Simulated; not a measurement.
# W started on an In site in zincblende InP, 64 atoms, charge +3

These are results of DFT, PBEsol, PAW, plane waves, not measurements.

Command:

```sh
dft run in.yaml --threads 8 --pin off --max-ram 118750MiB --runs-dir r --events-out ev --progress --plain --backend cuda --devices 0, --max-vram 170GiB
```

The input less its lattice and atoms:

```yaml
crystal:
  symmetry: { detect: false }
kpoints:
  mp_grid: { grid: [1, 1, 1], shift: [0.25, 0.25, 0.25] }
hamiltonian:
  xc: pbesol
total_charge: 3
scf:
  occupations: { method: fermi_dirac, width: 0.01 }
relax:
  f_tol: 0.03
  max_steps: 80
  escape_saddle: false
  adjacent_minimum: "off"
output:
  forces: true
  eigenvalues: true
  populations: true
  charged_corrections: { epsilon: 12.5 }
```

Start:

```xyz
64
Lattice="11.7560 0.0000 0.0000 0.0000 11.7560 0.0000 0.0000 0.0000 11.7560" Properties=species:S:1:pos:R:3 pbc="T T T"
In    0.0079    0.0031   11.7216
In   11.7441   11.7257    5.8910
In   11.7315    5.8664    0.0174
In   11.7429    5.8714    5.8493
In    5.8978   11.7150    0.0161
In    5.8817   11.7462    5.8677
In    5.8795    5.8502   11.7363
In    2.9540    2.9666    0.0268
In    2.9647    2.9624    5.8750
In    2.9526    8.8100   11.7329
In    2.9279    8.7920    5.8748
In    8.8359    2.9391   11.7231
In    8.8017    2.9386    5.8938
In    8.8064    8.8172    0.0296
In    8.7787    8.8042    5.8785
In    2.9053   11.7427    2.9302
In    2.9332    0.0129    8.8409
In    2.9560    5.8777    2.9272
In    2.9432    5.8987    8.8164
In    8.8092   11.7031    2.9372
In    8.7892   11.7401    8.8013
In    8.8589    5.9005    2.9889
In    8.8134    5.8843    8.7993
In    0.0137    2.9018    2.9581
In   11.7501    2.9628    8.8318
In   11.7468    8.8001    2.9286
In    0.0024    8.8219    8.8007
In    5.9094    2.9235    2.9404
In    5.8817    2.9459    8.7905
In    5.8767    8.8151    2.9505
In    5.9104    8.8028    8.7886
W     5.8706    5.8660    5.8834
P     1.4828    1.4679    1.4244
P     1.4574    1.4920    7.3358
P     1.4478    7.3627    1.4533
P     1.4911    7.3246    7.3581
P     7.3680    1.4690    1.4400
P     7.3477    1.4734    7.3853
P     7.3456    7.3560    1.4629
P     7.3653    7.3088    7.3201
P     4.4371    4.3804    1.4729
P     4.4044    4.4143    7.3811
P     4.4073   10.2792    1.4591
P     4.4093   10.2910    7.3846
P    10.2926    4.4049    1.4974
P    10.2648    4.4028    7.3241
P    10.3175   10.3282    1.5043
P    10.2849   10.2955    7.3208
P     4.4312    1.4874    4.3996
P     4.4290    1.4909   10.2909
P     4.3987    7.3419    4.4256
P     4.4111    7.3237   10.2996
P    10.2841    1.4540    4.4213
P    10.2713    1.4457   10.3030
P    10.2646    7.3463    4.4044
P    10.2556    7.3451   10.3188
P     1.4598    4.3932    4.4143
P     1.4481    4.3899   10.2784
P     1.4741   10.2876    4.4188
P     1.4794   10.2698   10.2707
P     7.3389    4.3868    4.3955
P     7.3753    4.3672   10.3043
P     7.3820   10.2884    4.4114
P     7.3173   10.2940   10.2530
```

Steps:

```json
{"step": "start", "energy less the first (eV)": "0.000", "largest force component (eV/Å)": "1.990"}
{"step": "1", "energy less the first (eV)": "-1.886", "largest force component (eV/Å)": "0.616"}
{"step": "2", "energy less the first (eV)": "-2.037", "largest force component (eV/Å)": "0.194"}
{"step": "3", "energy less the first (eV)": "-2.052", "largest force component (eV/Å)": "0.038"}
{"step": "4", "energy less the first (eV)": "-2.052", "largest force component (eV/Å)": "0.022"}
```

A structure on the way, about -1.89 eV from the start:

```xyz
64
Lattice="11.7560 0.0000 0.0000 0.0000 11.7560 0.0000 0.0000 0.0000 11.7560" Properties=species:S:1:pos:R:3 pbc="T T T"
In    0.0099    0.0003   11.7315
In   11.7559   11.7491    5.8830
In   11.7425    5.8626    0.0166
In   11.7529    5.8717    5.8649
In    5.8828   11.7427    0.0130
In    5.8755   11.7533    5.8798
In    5.8926    5.8581   11.7487
In    2.9489    2.9530    0.0166
In    2.9536    2.9462    5.8559
In    2.9496    8.8163   11.7364
In    2.9345    8.8124    5.9072
In    8.8438    2.9372   11.7391
In    8.8127    2.9273    5.9060
In    8.8178    8.8341    0.0364
In    8.8037    8.8163    5.8568
In    2.9176    0.0036    2.9301
In    2.9386    0.0181    8.8380
In    2.9424    5.8547    2.9243
In    2.9321    5.9081    8.8306
In    8.8220   11.7308    2.9362
In    8.8090    0.0003    8.8140
In    8.8411    5.9094    2.9567
In    8.8275    5.8527    8.8233
In    0.0155    2.9012    2.9461
In   11.7434    2.9463    8.8290
In   11.7516    8.8168    2.9326
In    0.0049    8.8174    8.8153
In    5.8856    2.9164    2.9334
In    5.9011    2.9382    8.8136
In    5.8988    8.8184    2.9415
In    5.8646    8.8098    8.8089
W     5.8721    5.8588    5.8749
P     1.4737    1.4636    1.4426
P     1.4697    1.4841    7.3484
P     1.4693    7.3559    1.4615
P     1.4654    7.3230    7.3379
P     7.3741    1.4630    1.4591
P     7.3354    1.4663    7.3472
P     7.3372    7.3316    1.4744
P     7.2374    7.2014    7.2148
P     4.4308    4.4003    1.4739
P     4.5103    4.5156    7.2705
P     4.4019   10.2708    1.4752
P     4.4095   10.2846    7.3523
P    10.2793    4.3928    1.4988
P    10.2762    4.4127    7.3310
P    10.3088   10.3049    1.4748
P    10.2687   10.2695    7.3403
P     4.4164    1.4648    4.4011
P     4.4190    1.4860   10.2877
P     4.5070    7.2412    4.5214
P     4.4282    7.3265   10.2875
P    10.2677    1.4592    4.4137
P    10.2825    1.4509   10.2794
P    10.2825    7.3513    4.4201
P    10.2599    7.3560   10.2881
P     1.4676    4.4024    4.4026
P     1.4644    4.4053   10.2794
P     1.4751   10.2701    4.4132
P     1.4733   10.2761   10.2748
P     7.2392    4.5005    4.5053
P     7.3584    4.3958   10.2845
P     7.3457   10.2851    4.4163
P     7.3426   10.2663   10.2635
```

End:

```
In W P
1.0
    11.75602    0.00000    0.00000
     0.00000   11.75602    0.00000
     0.00000    0.00000   11.75602
In W P
31 1 32
Cartesian
  0.0016 11.7502 11.7548
  0.0100 0.0037 5.8786
  0.0100 5.8725 0.0096
  0.0086 5.8669 5.8715
  5.8794 0.0034 0.0092
  5.8738 0.0011 5.8718
  5.8752 5.8665 0.0059
  2.9307 2.9249 0.0026
  2.9332 2.9268 5.8346
  2.9413 8.8242 0.0011
  2.9266 8.8291 5.9248
  8.8312 2.9337 0.0013
  8.8341 2.9209 5.9246
  8.8284 8.8232 0.0131
  8.8460 8.8396 5.8215
  2.9287 11.7530 2.9289
  2.9396 11.7539 8.8294
  2.9319 5.8301 2.9299
  2.9245 5.9199 8.8343
  8.8306 11.7525 2.9385
  8.8272 0.0077 8.8278
  8.8341 5.9192 2.9255
  8.8461 5.8172 8.8445
  0.0028 2.9226 2.9292
  0.0032 2.9330 8.8282
  0.0035 8.8233 2.9380
  0.0129 8.8221 8.8273
  5.8365 2.9240 2.9300
  5.9244 2.9200 8.8326
  5.9246 8.8273 2.9252
  5.8230 8.8384 8.8434
  5.8511 5.8450 5.8506
  1.4641 1.4581 1.4624
  1.4877 1.4812 7.3534
  1.4877 7.3495 1.4850
  1.4610 7.3308 7.3352
  7.3566 1.4804 1.4851
  7.3363 1.4553 7.3352
  7.3367 7.3306 1.4601
  7.1718 7.1649 7.1697
  4.4085 4.4014 1.4572
  4.5298 4.5252 7.2393
  4.4087 10.2680 1.4831
  4.4161 10.2920 7.3373
  10.2739 4.4026 1.4832
  10.2980 4.4100 7.3367
  10.2911 10.2843 1.4719
  10.2731 10.2677 7.3540
  4.4072 1.4514 4.4058
  4.4092 1.4775 10.2736
  4.5300 7.2331 4.5301
  4.4166 7.3311 10.2963
  10.2735 1.4772 4.4086
  10.2906 1.4664 10.2885
  10.2978 7.3318 4.4144
  10.2735 7.3486 10.2733
  1.4585 4.4008 4.4052
  1.4830 4.4022 10.2731
  1.4831 10.2675 4.4079
  1.4735 10.2834 10.2884
  7.2386 4.5242 4.5294
  7.3387 4.4088 10.2953
  7.3381 10.2907 4.4140
  7.3540 10.2668 10.2724
```

The calculation finished and met its thresholds.

Time: 4.7 s of wall time on one NVIDIA GB200 with 8 processor threads, on a host shared with other runs; peak host memory 2 GiB.

Problem. How much energy did the relaxation gain, and which atom moved most?

Solution. 2.05 eV in 4 steps, from a start with small random displacements; atom 40 (P) moved 0.28 Å, the median atom 0.04 Å (drift of the whole cell removed).

The one k point has no symmetry partners, which can distort the end along one axis.
